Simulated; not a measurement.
## What a trial cell of Be₂Re relaxes into

Method: DFT PBE, scalar-relativistic, plane waves, PAW.

The start puts Be₂Re on the MoSi2 (C11b) structure type (I4/mmm, No. 139), with Re in place of Mo, Be in place of Si, at a guessed volume.

The final relaxation ran on this input, with the default PAW datasets:

```yaml
crystal:
  lattice:
    - [-1.3694845987, 1.3694845987, 4.1619574466]
    - [1.3694845987, -1.3694845987, 4.1619574466]
    - [1.3694845987, 1.3694845987, -4.1619574466]
  atoms:
    - { symbol: Be, position: [0.6843620443, 0.6843620443, 0.0] }
    - { symbol: Be, position: [0.3156379557, 0.3156379557, 0.0] }
    - { symbol: Re, position: [0.0, 0.0, 0.0] }
basis:
  ecutwfc: 420
kpoints:
  mp_grid: { grid: [24, 24, 24] }
hamiltonian:
  xc: pbe
scf:
  occupations: { method: gaussian, width: 0.1 }
output:
  forces: true
  stress: true
  eigenvalues: true
relax:
  adjacent_minimum: "off"
  f_tol: 0.01
  max_steps: 80
  cell: { stress_tol: 0.05 }
```

Launched as:

```bash
dft run input.yaml --threads 1 --pin off --max-ram 2560MiB --backend cpu --events-out ev --progress --plain --runs-dir out
```

It took 2.1 min on 1 thread of Arm Neoverse V1 (shared host), peak memory 0.72 GiB.

End of the output:

```
SCF converged after 4 iterations
Free energy (F): -11053.295904 eV
Harris-Foulkes:  -11053.295904 eV  (|F-HF|=5.46e-12)
Internal energy: -11053.281818 eV  (E = F + TS)
E sigma→0 (E₀):  -11053.288861 eV
Entropy (-TS):   -0.014086 eV (-4.695 meV/atom)
Fermi energy:    15.233829 eV
--- Per-component energies (eV) ---
  E_band       = -161.368391
  E_kinetic    = 581.936668
  E_local      = -1330.704259  (includes V_loc(G=0)·N_el)
  E_nonlocal   = 58.343101
  E_hartree    = 510.282157
  E_xc         = -443.027970
  E_vxc        = -345.062387  (∫ρ·V_xc dr)
  E_paw        = -8778.327380  (= ΣΔE_a)
  E_vpaw       = -146.445777  (= ΣTr[D̂ρ^β])
  E_aug_tail   = -0.000079  (compensation charges beyond the density's cutoff)
  E_ewald      = -1651.784056
  E_smearing   = -0.014086  (= −TS)
  E_closure    = 0.000000  (closes the sum)
  Σ components = -11053.295904   (vs F -11053.295904, Δ=0.00e0)
--- Forces (eV/Å), atoms counted from 1 ---
  atom   1  Be     0.00000000     0.00000000    -0.00029906
  atom   2  Be     0.00000000     0.00000000     0.00029906
  atom   3  Re     0.00000000     0.00000000     0.00000000
  max |Σ_I F_I| component: 6.94e-18 eV/Å
--- Stress (GPa, compression-positive) ---
        0.000976       0.000000       0.000000
        0.000000       0.000976       0.000000
        0.000000       0.000000       0.008258
  P = ⅓ Tr σ = 0.0034 GPa (0.034 kbar)
--- Relaxed structure (4 steps of the walk, 4 accepted, 1 SCFs on fresh bases) ---
  F+E_penalty+E_count = -11053.29590385 eV   max|allowed force component| = 2.991e-4 eV/Å   (the final SCF, on the basis selected at the relaxed cell)
  cell:  # Å, volume = 31.2924 Å³
    - [-1.372777, 1.372777, 4.151251]
    - [1.372777, -1.372777, 4.151251]
    - [1.372777, 1.372777, -4.151251]
  atoms:
    - { symbol: Be, position: [0.683779, 0.683779, 0.000000] }
    - { symbol: Be, position: [0.316221, 0.316221, 0.000000] }
    - { symbol: Re, position: [0.000000, 0.000000, 0.000000] }
```

Total energies depend on the potentials used, so only differences within one code and one set of settings carry meaning.

The result has space group I4/mmm (No. 139). Be is coordinated by 4 Be at 2.23 Å, 4 Re at 2.47 Å, 1 Re at 2.63 Å and 4 Be at 2.75 Å (next Be at 3.05 Å); Re is coordinated by 8 Be at 2.47 Å, 2 Be at 2.63 Å and 4 Re at 2.75 Å.

Against the elements it lies at 0.11 eV/atom. Formation energies are uncorrected and refer to the elements' standard structures at the same level.

The k mesh leaves about 4 meV/atom of noise in metals. Spin–orbit coupling is left out.

A structure relaxed within its symmetry needn't be a true minimum.